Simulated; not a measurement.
input.yaml:

```yaml
crystal:
  lattice:
    - [4.2870938566, 0.0019060876, -0.0169964455]
    - [-2.141896208, 3.6834663227, -0.0063675732]
    - [-0.0289784231, -0.0292667286, 7.1829465206]
  atoms:
    - { symbol: "Y", position: [0.6726711498, 0.3403385815, -0.0142867881] }
    - { symbol: "Y", position: [0.3313473438, 0.6645881591, 0.4827553379] }
    - { symbol: S, position: [0.6616459755, 0.3305171622, 0.6524286123] }
    - { symbol: S, position: [0.3343355309, 0.6645560971, 0.1295028379] }
basis:
  ecutwfc: 420
  ecutrho_ratio: 4
kpoints:
  mp_grid: { grid: [10, 10, 6] }
hamiltonian:
  xc: pbe
scf:
  occupations: { method: gaussian, width: 0.05 }
output:
  forces: true
  stress: true
  eigenvalues: true
```

Launched as:
```sh
dft run input.yaml --threads 2 --pin off --max-ram 2662MiB --backend cpu --events-out ev --progress --plain --runs-dir out
```

This is a trial structure; measured cells of the compound in the Crystallography Open Database are in space group Fm-3m (rock salt).

Problem. What will the run give?

Solution. Pressure 2.0 GPa, gap on the mesh zero (metallic), largest force component 2.363 eV/Å (PBE, scalar-relativistic).

Output, machine lines left out:

```
Pseudopotentials: kind: paw
Pseudopotential: Y, paw, valence charge 11, recommended cutoff 420 eV (normal), Y.paw
Pseudopotential: S, paw, valence charge 6, recommended cutoff 420 eV (normal), S.paw
Crystal: 4 atoms, lattice volume = 113.454 Å³
Basis set: ecut = 420 eV, 2211 PW (Γ), exchange–correlation on 60×60×100 points (8 copies of the dense FFT grid, shifted against one another)
Bands: 21, of which v1, the nominal top of the filled ones, is band 17 counted from 1 (16 counted from 0)
Symmetry: 1 space group operations
Space group: P1 (ITA 1), of the structure as read, at distance tolerance 4.8e-5 Å
k-points: 304 of 600 (time reversal used)
Initial density: superposition of atomic densities (neutral atoms: chi_scale 0, normalization atom), corrected by the library's trained network
Initial wavefunctions: pseudopotential atomic-orbital guess
Functional: x = pbe(κ = 0.804, μ = 0.21951), c = pbe(β = 0.06672)
```

SCF trace (energy estimate counted from the last row):
```tsv
iteration	ΔE (eV)	density residual (eV)
1	-2.3e-03	3.01e-2
2	1.5e-03	8.65e-3
3	2.8e-04	1.10e-3
4	-7.8e-05	9.04e-5
5	4.0e-06	4.51e-6
6	0.000	9.85e-7
7	0.000	8.42e-8
```

```
SCF 1 converged in 7 iterations: F = -9507.223470 eV  dr2 = 8.42e-8
SCF converged after 7 iterations
Free energy (F): -9507.223470 eV
E sigma→0 (E₀):  -9507.220070 eV
Entropy (-TS):   -0.006800 eV (-1.700 meV/atom)
Fermi energy:    8.307058 eV
--- Per-component energies (eV) ---
  E_band       = -284.443159
  E_kinetic    = 830.372404
  E_local      = -1727.718846  (includes V_loc(G=0)·N_el)
  E_nonlocal   = 156.490152
  E_hartree    = 574.753591
  E_xc         = -543.519012
  E_vxc        = -576.507507  (∫ρ·V_xc dr)
  E_paw        = -6851.662759  (= ΣΔE_a)
  E_vpaw       = -116.588931  (= ΣTr[D̂ρ^β])
  E_aug_tail   = 0.000009  (compensation charges beyond the density's cutoff)
  E_ewald      = -1945.932207
  E_smearing   = -0.006800  (= −TS)
--- Forces (eV/Å), atoms counted from 1 ---
  atom   1  Y     -0.05636132    -0.16994868     2.06335689
  atom   2  Y     -0.06528160    -0.07756787     0.82427990
  atom   3  S      0.06260221     0.07212884    -2.36298057
  atom   4  S      0.05903537     0.17537957    -0.52458480
--- Stress (GPa, compression-positive) ---
       -1.099261      -0.033330       0.257628
       -0.033330      -1.332907       0.462008
        0.257628       0.462008       8.431249
  P = ⅓ Tr σ = 1.9997 GPa (19.997 kbar)
```

Run time: 29 s on 2 threads of Arm Neoverse V2 (shared host), peak memory 0.79 GiB.

Total energies depend on the potentials used, so only differences within one code and one set of settings carry meaning.

